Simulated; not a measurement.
BiSe4 polymorphs, one row open

These are results of DFT PBE, scalar-relativistic, plane waves, PAW, not measurements. Settings: cutoff 420 eV, Γ-centred meshes spaced at most about 0.3 Å⁻¹, and about 0.25 Å⁻¹ or finer for metals (2π included), Gaussian smearing. No spin polarisation.

Temperature and zero-point effects are left out. Rows are sorted by volume; energies count from the lowest form computed. Coordination counts Se atoms around Bi (those within 1.25 times the shortest such distance or 1.15 times the sum of covalent radii, 1.27 where that leaves under three). The table shows 6 of 9 forms computed.

```csv
row,form,source,atoms,coordination,V (Å³/atom),gap on mesh (eV),ΔE (meV/atom)
1,R-3m,invented,5,Bi 6,26.0,0,60
2,P-43m,invented,5,Bi 4,28.4,0,523
3,P4/mcc,invented,10,Bi 8,28.4,0,0
4,R-3m,invented,10,Bi 6,28.6,0,?
5,I4/m,invented,5,Bi 4,32.3,0,146
6,I4/m,invented,5,Bi 4,33.9,0,143
```

The cell of row 4:

```xyz
10
Lattice="2.0721 1.1963 19.1973 -2.0721 1.1963 19.1973 0.0000 -2.3926 19.1973" Properties=species:S:1:pos:R:3 pbc="T T T"
Bi    0.0000    0.0000   17.2317
Bi    0.0000    0.0000   40.3602
Se    0.0000    0.0000   34.8418
Se    0.0000    0.0000   22.7501
Se    0.0000    0.0000    0.0000
Se    0.0000    0.0000   46.3473
Se    0.0000    0.0000   28.7959
Se    0.0000    0.0000   11.2446
Se    0.0000    0.0000   50.8170
Se    0.0000    0.0000    6.7749
```

Q: Estimate the missing energy, and say where the row ranks.

A: 31 meV/atom, which puts it above row 3 and below row 1. Counting Se atoms around Bi, row 4 has Bi 6 and the lowest form (row 3) has Bi 8. The lowest form (row 3) holds Se–Se pairs (shortest 2.37 Å); in row 4 the shortest Se–Se distance is 2.67 Å, near bonding range too.

An observed structure of this formula, if there is one, may be missing.

The k mesh leaves some 4 meV/atom of noise in the energy of each metallic cell. No dispersion correction is applied, so the spacing and binding between layers, chains or molecules are poorly described (R-3m at 28.6 Å³/atom, R-3m at 26.0 Å³/atom), and this can change margins and order among such cells. Spin–orbit coupling, which can matter for Bi, is left out. In R-3m at 26.0 Å³/atom, I4/m at 33.9 Å³/atom, I4/m at 32.3 Å³/atom, P-43m an odd number of electrons in the primitive cell allows no gap without spin; a larger cell or a magnetic state could open one. Cells relaxed within their symmetry can be saddle points. Some candidate types were left out of the draw beforehand, so a known form may be missing.

The cell of row 4 explains its low energy of 31 meV/atom: it stacks the Se–Bi–Se–Bi–Se quintuple layers of Bi2Se3 with slabs of pure selenium. Bismuth thus keeps its familiar octahedral setting as Bi(III), while the surplus selenium pays the cost. Elemental selenium prefers twofold-coordinated chains or rings, but the trigonal symmetry here forces a more highly coordinated network with stretched bonds, the shortest at 2.67 Å. That network probably causes the missing gap, and a distortion into chains would be expected to lower the energy and might open one.

In row 3 the Se–Se pairs at 2.37 Å take up part of the selenium excess in normal covalent bonds, which probably helps it to the lowest energy. Across the table, the forms with Bi 4 all lie above those with Bi 6 or Bi 8, whereas volume gives no such order: rows 2 and 3 share 28.4 Å³/atom yet differ by 523 meV/atom. Nothing here tests BiSe4 against separation into Bi2Se3 and selenium, the expected outcome.
